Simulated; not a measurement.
GdTl3 (AuCu3-type structure)

Level of theory: DFT, PBE+U (U_eff = 6 eV on Gd 4f), scalar-relativistic, collinear spin; plane waves to 420 eV with PAW datasets, 6×6×3 k-mesh, Gaussian smearing of 0.05 eV; PAW files: the program's generated set soft_2.

```cif
data_structure
_symmetry_space_group_name_H-M 'P 1'
_symmetry_Int_Tables_number 1
_cell_length_a 4.8053
_cell_length_b 4.8053
_cell_length_c 9.6105
_cell_angle_alpha 90.000
_cell_angle_beta 90.000
_cell_angle_gamma 90.000
_cell_volume 221.91
loop_
_atom_site_label
_atom_site_type_symbol
_atom_site_fract_x
_atom_site_fract_y
_atom_site_fract_z
_atom_site_occupancy
Gd1 Gd 0.00000 0.00000 0.00000 1
Tl1 Tl 0.00000 0.50000 0.25000 1
Tl2 Tl 0.50000 0.50000 0.00000 1
Tl3 Tl 0.50000 0.00000 0.25000 1
Gd2 Gd 0.00000 0.00000 0.50000 1
Tl4 Tl 0.00000 0.50000 0.75000 1
Tl5 Tl 0.50000 0.50000 0.50000 1
Tl6 Tl 0.50000 0.00000 0.75000 1
```

The compound is reported in the structure type of the start.

Magnetic state: antiferromagnetic, site spin moments Gd 7.22, -7.22 μB.

Cell and atoms are those of this level's equilibrium.

Path: Γ–X–M–Γ–R–X | R–M, with Γ = (0.000, 0.000, 0.000), X = (0.000, 0.500, 0.000), M = (0.500, 0.500, 0.000), R = (0.500, 0.500, 1.000) in reciprocal vectors of the calculation's cell.

The run's cell is 2 times the crystal's primitive cell, to hold the magnetic order, so the bands are folded: in its zone M = R, which the primitive cell's zone keeps apart.

**Question.** Is it a metal or an insulator, and if it has a gap, where are the band edges on this path?

**Answer.** A metal: bands cross the Fermi level.

Bands as a text map, energy in eV from the Fermi level (dashes), each leg drawn with the same width, + spin up, o spin down, # both:
```
  2.86 | ######### ##### #### #######################
  2.57 |#############################################
  2.29 |#############################################
  2.00 |#########  ####  ############################
  1.71 |############   ## ##### #    #######         
  1.43 |  # ##  #    #   #### #### #    ###          
  1.14 | #   # #    # #       # # # #      ##       #
  0.86 |# ###### # ### #  #  #   ##     #  # #     # 
  0.57 | # #    ###       ##   #   # #   ##          
  0.29 |  # ##     #     # ## ## #    #####          
  0.00 |---###----#-#---#--#---#--------------#---#--
 -0.29 |   # #####   ### ##    ##  ### #  ####     ##
 -0.57 |  # ###  # ##   ## #  # #### ##  #    #   #  
 -0.86 |####   ####      #  ######       ###   # #   
 -1.14 |###########     # #####  ##   ######    #    
 -1.43 |           #     #### #   #     ##     ###   
 -1.71 |   #      # #  ####    #  ## ####     #   #  
 -2.00 |           # ### #     #   ######   ##     ##
 -2.29 |    #      ##   #         #   #       ## ##  
 -2.57 |           ##           ##    #  #     ###   
 -2.86 |     #    # ## #         ### #        # # #  
 -3.14 |      #  #   ###           ###    # #### ####
 -3.43 |#     ###     #      #      #      ###     ##
 -3.71 | #  ##  #           # #           #          
 -4.00 |####     #          ##                       
 -4.29 | #                 ## #          #           
 -4.57 |  ##      #            #                     
 -4.86 |                  ##   #        #            
        Γ      X      M      Γ      R      XR       M
```

For elements this heavy, spin–orbit coupling would shift levels and gaps; it isn't included here. The run wasn't fully tested for a lower electronic state. Site moments are of spin, integrated over atomic spheres.

The run behind this (8 atoms in its input, 2 SCF iterations) took 2.9 min of wall time on 2 threads of Arm Neoverse V2, with a peak memory of 1.9 GiB. Launch command: `dft run input.yaml --threads 2 --pin off --max-ram 2662MiB --backend cpu --events-out ev --progress --plain --runs-dir out`. The host was shared, and the program was a development build.
